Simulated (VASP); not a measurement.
Input of a VASP 6.6.1 run:

Contents of INCAR:

```
SYSTEM = HfTe2
  PREC = Accurate
  ENCUT = 520
  EDIFF = 1E-7
  ISMEAR = 0
  SIGMA = 0.05
  LREAL = .False.
  LASPH = .True.
  NELM = 80
  ALGO = Fast
  ISIF = 2
  LWAVE = .False.
  LCHARG = .False.
  LDIPOL = .True.
  IDIPOL = 3
  DIPOL = 0.5 0.5 0.407
  GGA = PE
  IVDW = 12
  NBANDS = 31
```

The input KPOINTS:

```
regular mesh
0
Gamma
  9 9 1
  0 0 0
```

File POSCAR:

```
HfTe2
1.0
    3.8653400572      0.0000000000      0.0000000000
   -1.9326700286      3.3474826838      0.0000000000
    0.0000000000      0.0000000000     24.9182185460
Hf Te
2 4
Direct
    0.0000000000      0.0000000000      0.2550164100
    1.1666666667      1.6666666667      0.5595770775
    0.3333333333      0.6666666667      0.3294420610
    0.3333333333      0.6666666667      0.1805907590
    0.8333333333      1.0000000000      0.6340027284
    0.8333333333      1.0000000000      0.4851514265
```

Potentials or basis: VASP PAW PBE potentials, release 64 (Hf_pv, Te).

Command:

```console
$ cat potpaw_PBE.64/Hf_pv/POTCAR potpaw_PBE.64/Te/POTCAR > POTCAR
$ mpirun -np 1 vasp_std > vasp.out
```

Problem. Predict the largest force.

Solution. 0.068 eV/Å.

Problem. Predict the band gap on the k mesh.

Solution. 0.19 eV, indirect (least direct gap 0.59 eV).

Problem. What does it give for the dispersion energy per atom?

Solution. -0.349 eV.

Forces on the atoms (eV/Å):
```
Hf  -0.002 -0.002  0.045
Hf   0.002  0.002 -0.045
Te  -0.015 -0.011  0.065
Te   0.004  0.004  0.026
Te  -0.004 -0.004 -0.026
Te   0.015  0.011 -0.065
```

Caveat: spin-orbit coupling is left out, which moves the levels of the heavy elements.

Run time: the PBE+D3(BJ) single point behind this (6 atoms in its input) took 10 min of wall time on one MPI rank of Intel Xeon Platinum 8488C (Sapphire Rapids). The host was shared, so the time is rough.
